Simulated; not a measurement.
Computed with DFT PBE, scalar-relativistic, plane waves, PAW. Settings: cutoff 420 eV, Γ-centred meshes spaced at most about 0.3 Å⁻¹, and about 0.25 Å⁻¹ or finer for metals (2π included), Gaussian smearing. No spin polarisation.

Each guess is relaxed in cell and atoms at zero pressure, on a coarse mesh first where it starts far from rest and then on a converged one. The steps can't lower the symmetry of the start, but it can rise. Energies are static (0 K, no zero-point motion).

Two unrelaxed guesses for PbAuCl3:

A.

```
Pb Au Cl
1.0
     4.94044    0.00000    0.00000
     0.00000    4.94044    0.00000
     0.00000    0.00000    4.94044
Pb Au Cl
1 1 3
Direct
  0.00000 0.00000 0.00000
  0.50000 0.50000 0.50000
  0.50000 0.00000 0.00000
  0.00000 0.50000 0.00000
  0.00000 0.00000 0.50000
```

B.

```
Pb Au Cl
1.0
     5.18340    0.00000    0.00000
     0.00000    5.18340    0.00000
     0.00000    0.00000    5.18340
Pb Au Cl
1 1 3
Direct
  0.50000 0.50000 0.50000
  0.00000 0.00000 0.00000
  0.50000 0.00000 0.00000
  0.00000 0.50000 0.00000
  0.00000 0.00000 0.50000
```

Problem. Which guess leads to the lower structure, and by how much?

Solution. B ends lower, by 109 meV/atom. A: Pm-3m at 24.1 Å³/atom → Pm-3m (cubic perovskite type) at 34.0 Å³/atom; B: Pm-3m at 27.9 Å³/atom → Pm-3m (cubic perovskite type) at 27.1 Å³/atom. Counting Cl atoms around Au and Pb (those within 1.25 times the shortest such distance or 1.15 times the sum of covalent radii; the shortest distance is added where it is long for a bond), the end of A has Pb 6, Au 12 from 3.9 Å and the end of B has Pb 12 from 3.6 Å, Au 6. End of A. Conventional cell: a = 5.539 Å. Around Pb lie 6 Cl at 2.77 Å; around Au lie 12 Cl at 3.92 Å (long contacts); around Cl lie 2 Pb at 2.77 Å, 4 Au at 3.92 Å and 8 Cl at 3.92 Å. End of B. Conventional cell: a = 5.138 Å. Pb is surrounded by 12 Cl at 3.63 Å (long contacts); Au is surrounded by 6 Cl at 2.57 Å; Cl is surrounded by 2 Au at 2.57 Å, 4 Pb at 3.63 Å and 8 Cl at 3.63 Å.

Ends held by symmetry can be saddle points. These runs have no spin–orbit coupling, which can matter for Au and Pb.
